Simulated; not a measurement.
Which arrangement of a defect in diamond Si is lowest?

Calculated with an electronic-structure code (density functional theory, PAW, plane waves); no spin–orbit coupling unless a column names it. Supercell Si64Li, charge +1, a = 10.866 Å, b = 10.866 Å, c = 10.866 Å, α = 90.00°, β = 90.00°, γ = 90.00°, the single k point (¼, ¼, ¼) without its symmetry partners. All starts hold the same atoms, so total energies compare directly. Each was relaxed with PBEsol in a fixed cell; other functionals are single points on PBEsol atoms.

Starts (places in fractions of the cell):
- start 1: Li started in the widest void at (0.375, 0.375, 0.375)
- start 2: an added Li started as a split pair with a Si atom at (0.500, 0.500, 0.500)
- start 3: Li started at a second open point at (0.812, 0.562, 0.562)
- start 4: Li started midway between two neighbours at (0.562, 0.562, 0.562)
- start 5: Li started on a Si site and Si started in the widest void, 2.35 Å apart on the ideal sites at (0.500, 0.500, 0.500; 0.375, 0.375, 0.375)

Problem. Which start is likely to end lowest, and by about how much?

Solution. All starts ended in one structure, by their energies and neighbours.

```tsv
start	PBEsol energy above the lowest (eV)	r²SCAN energy above the lowest (eV)	moment (μB; PBEsol, r²SCAN)	nearest atoms at the end (Å)
start 1	0.00	0.00	0 (no spin)	Si 2.43, Si 2.43, Si 2.44, Si 2.45
start 2	0.00	0.00	0 (no spin)	Si 2.43, Si 2.43, Si 2.44, Si 2.45
start 3	0.00	0.00	0 (no spin)	Si 2.43, Si 2.43, Si 2.43, Si 2.45
start 4	0.00	0.00	0 (no spin)	Si 2.43, Si 2.43, Si 2.43, Si 2.46
start 5	0.00	0.00	0 (no spin)	Si 2.43, Si 2.43, Si 2.43, Si 2.45
```

In start 2, start 4, start 5 an atom moved over 1.2 Å, so the end is another structure than the start's name says.

Nearest atoms count from the first placed atom, else from the first vacant site. Each end is a point of small forces, not tested as a minimum, and a lower structure may exist that no start reached.

Time and hardware: 11 timed runs behind this (inputs of 65 atoms) took 2.9 to 50 s of wall time each (median 18 s), on one NVIDIA GB200 or H100 GPU, with 2 to 8 threads of AMD EPYC 7R13 or Arm Neoverse V2. Of these: r2SCAN single point (5 runs), 3.1 to 20 s each; PBEsol relaxation (5 runs), 2.9 to 50 s each. Launch command of the longest: `dft run in.yaml --threads 2 --pin off --max-ram 30400MiB --runs-dir r --events-out ev --progress --plain --backend cuda --devices 0, --max-vram 18GiB`. Each time covers all that its run computed. The hosts were shared, and the program was a development build.
